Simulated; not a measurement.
Antifluorite Li₂S, relaxed with r2SCAN. The symmetry is Fm-3m (No. 225, cubic); a = 5.691 Å in the conventional setting, 15.36 Å³ an atom. Around S lie 8 Li at 2.46 Å; around Li lie 4 S at 2.46 Å.

The axes x, y and z are those of this cell:
```yaml
crystal:
  lattice:
    - [0.00000, 2.84529, 2.84529]
    - [2.84529, 0.00000, 2.84529]
    - [2.84529, 2.84529, 0.00000]
  atoms:
    - { symbol: S, position: [0.00000, 0.00000, 0.00000] }
    - { symbol: Li, position: [0.25000, 0.25000, 0.25000] }
    - { symbol: Li, position: [0.75000, 0.75000, 0.75000] }
```

Unstrained: With PBE the valence top lies at Γ and the conduction bottom at X, 3.389 eV higher; the smallest vertical gap, at Γ, is 4.286 eV. With r2SCAN the valence top lies at Γ and the conduction bottom at X, 3.874 eV higher; the smallest vertical gap, at Γ, is 4.958 eV. HSE06 gives an indirect gap of 4.335 eV, from Γ to X; the least direct gap is 5.342 eV at Γ. Meshes: PBE 8×8×8, r2SCAN 8×8×8, HSE06 6×6×6. Strains are changes of length per length, and xy shears are angles. After each strain the atoms were relaxed again with r2SCAN in this cell and within any symmetry left, so distortions that break it or need a larger cell weren't tested; points keep the names that they have in the unstrained zone. The values are computed, spin-unpolarised, and not measurements.

Problem. Estimate what isotropic -5.0 % on every length does to the gap.

Solution. PBE: the gap goes from 3.389 to 3.246 eV (-0.143 eV). r2SCAN: the gap goes from 3.874 to 3.737 eV (-0.137 eV). HSE06: the gap goes from 4.335 to 4.198 eV (-0.137 eV). The r2SCAN energy rises by 53.0 meV an atom.

Problem. Apply xy shear, engineering strain (angle) +5.0 %. How far does the gap move, against the unstrained cell?

Solution. PBE: the gap goes from 3.389 to 3.277 eV (-0.111 eV); with r2SCAN the top three valence levels at Γ, degenerate before, become 1+1+1 from the top over 192 meV. r2SCAN: the gap goes from 3.874 to 3.756 eV (-0.117 eV). HSE06: the gap goes from 4.335 to 4.223 eV (-0.112 eV). The r2SCAN energy rises by 4.3 meV an atom.

Problem. Estimate what uniaxial +3.0 % along [111], other directions held does to the gap.

Solution. PBE: the gap goes from 3.389 to 3.372 eV (-0.017 eV); with r2SCAN the top three valence levels at Γ, degenerate before, become 2+1 from the top over 100 meV. r2SCAN: the gap goes from 3.874 to 3.854 eV (-0.020 eV). HSE06: the gap goes from 4.335 to 4.317 eV (-0.019 eV). The r2SCAN energy rises by 3.6 meV an atom.

Problem. One strain changed the r2SCAN stress by xx +0.31, yy +0.31, zz +1.35 GPa (compression positive) and the gap by -0.085 eV (PBE), -0.087 eV (r2SCAN), -0.086 eV (HSE06). Which kind of strain was it, and roughly how large?

Solution. Uniaxial -1.5 % along z, other directions held. The pattern of the stress gives the kind; the size needs the stiffness, so it is an estimate.

Problem. Apply epitaxial -2.5 % in the xy plane, free normal strain +1.20 %. How far does the gap move, against the unstrained cell?

Solution. PBE: the gap goes from 3.389 to 3.261 eV (-0.128 eV); with r2SCAN the top three valence levels at Γ, degenerate before, become 2+1 from the top over 138 meV. r2SCAN: the gap goes from 3.874 to 3.745 eV (-0.129 eV). HSE06: the gap goes from 4.335 to 4.207 eV (-0.128 eV). The r2SCAN energy rises by 6.2 meV an atom.

The meshes of the hybrids are coarse, so their gaps aren't converged to the digits shown.

The splittings at Γ are without spin-orbit coupling, which regroups them where it is of like size.

Wall times with 3 atoms in the input: PBE single point (6 runs), 0.42 to 1 s each; r2SCAN single point (6 runs), 0.92 to 2 s each; HSE06 single point (6 runs), 12 to 22 s each. They ran on 4 threads of Arm Neoverse V2. Launch command: `dft run input.yaml --threads 4 --pin off --max-ram 4608MiB --backend cpu --events-out ev --progress --plain --runs-dir out`. This isn't a like-for-like benchmark. The hosts were shared, and the program was a development build.
